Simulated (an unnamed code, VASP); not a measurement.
# CuO: VASP beside the unnamed code

```
Cu O
1.0
     2.83633    0.00000    0.00000
    -1.41816    2.45633    0.00000
     0.00000    0.00000    2.76811
Cu O
1 1
Direct
  0.00000 0.00000 0.00000
  0.66667 0.33333 0.50000
```

Alike in both runs: task relaxation of cell and atoms; functional LDA; k mesh 9 × 9 × 8; occupations fermi-dirac, width 0.05 eV; no spin polarisation.

|  | VASP | unnamed code |
| --- | --- | --- |
| version | VASP 6.6.1 | unnamed code |
| potentials or method | VASP PAW LDA potentials, release 64 (Cu, O), cutoff 600 eV | all-electron LAPW, scalar-relativistic |

```tsv
	VASP	unnamed code	unnamed code less VASP
relaxed volume (Å³/atom)	8.87	8.86	-0.018
relaxed cell length with the largest relative difference (Å)	2.796	2.794	-0.0024
energy change over the relaxation (meV/atom)	-53	-55	-2.0
```

The unnamed code ran all-electron here, so the differences hold the error of VASP's frozen core and of both bases.

Caveats: the run has no spin polarisation; an odd number of electrons without spin polarisation forces a metal (VASP); a magnetic or distorted state may lie lower (VASP); the k mesh is thin for a metal, which can move the energy by tens of meV per atom (unnamed code).

Run times:

|  | VASP | unnamed code |
| --- | --- | --- |
| wall time | not given | 49 s |
| run on | 1 core | 1 thread |
| processor | Intel Xeon Platinum 8488C (Sapphire Rapids) | Arm Neoverse V2 |
| launch command | `mpirun -np 1 vasp_std > vasp.out` | `dft run input.yaml --threads 1 --pin off --max-ram 3072MiB --backend cpu --events-out ev --progress --plain --runs-dir out` |

Each run was timed once on a shared host, so it is rough. The unnamed code's time covers its whole relaxation, of 6 steps. The unnamed code was a development build.
